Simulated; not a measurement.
The elements of this relaxed trial crystal are hidden behind letters.

```
lattice vectors (Å)
  -1.7432    3.9603    2.8357
   1.7432   -3.9603    2.8357
   1.7432    3.9603   -2.8357
fractional positions
X 0.3435 0.0169 0.3266
X 0.6903 0.0169 0.6734
Z 0.5831 0.7325 0.8506
Z 0.8819 0.7325 0.1494
Z 0.2512 0.7512 0.5000
```

The calculation used an electronic-structure code, DFT PBE, scalar-relativistic, plane waves, PAW. Plane waves to 420 eV, a 10×10×10 mesh through Γ for the 5-atom cell and 0.10 eV Gaussian smearing; no spin polarisation.

```
Space group                                 : Imm2 (No. 44)
Conventional cell                           : a = 3.486 Å, b = 7.921 Å, c = 5.671 Å
Volume per atom                             : 15.66 Å³
Density                                     : 2.42 g/cm³
Energy over the elements                    : −0.50 eV/atom
Gap on the 10×10×10 mesh of the 5-atom cell : 0 eV (a metal)
```

Energies are uncorrected and count from the elements' standard states at the same level.

Question: X is an s-block element of period 2 and Z is a p-block element of period 3. Which elements are they?

Answer: X = Be, Z = S, so the formula is Be2S3. Density times volume gives a mean mass of 2.42 × 15.66/1.6605 = 22.8 u per atom, and this set has 22.8 u. Among the elements that the hints allow, noble gases aside, only these give it. Be has 4 S at 2.04–2.14 Å; S on a site of symmetry m has 3 Be at 2.14 Å, 1 S at 2.37 Å and 1 S at 2.78 Å; S on a site of symmetry mm2 has 2 Be at 2.04 Å and 2 S at 2.78 Å.

A structure relaxed within its symmetry needn't be a true minimum. Another cell of the same search, in C2, lies 148 meV/atom lower, so this cell isn't the stable form at this level.

Time and hardware: 3 of the runs behind this (PBE cell relaxation; inputs of 5 atoms) took 34 s to 2.2 min of wall time each, on one thread of Intel Xeon Platinum 8488C (Sapphire Rapids). Launch command: `dft run input.yaml --threads 1 --pin off --max-ram 2560MiB --backend cpu --events-out ev --progress --plain --runs-dir out`. The hosts were shared, and the program was a development build.
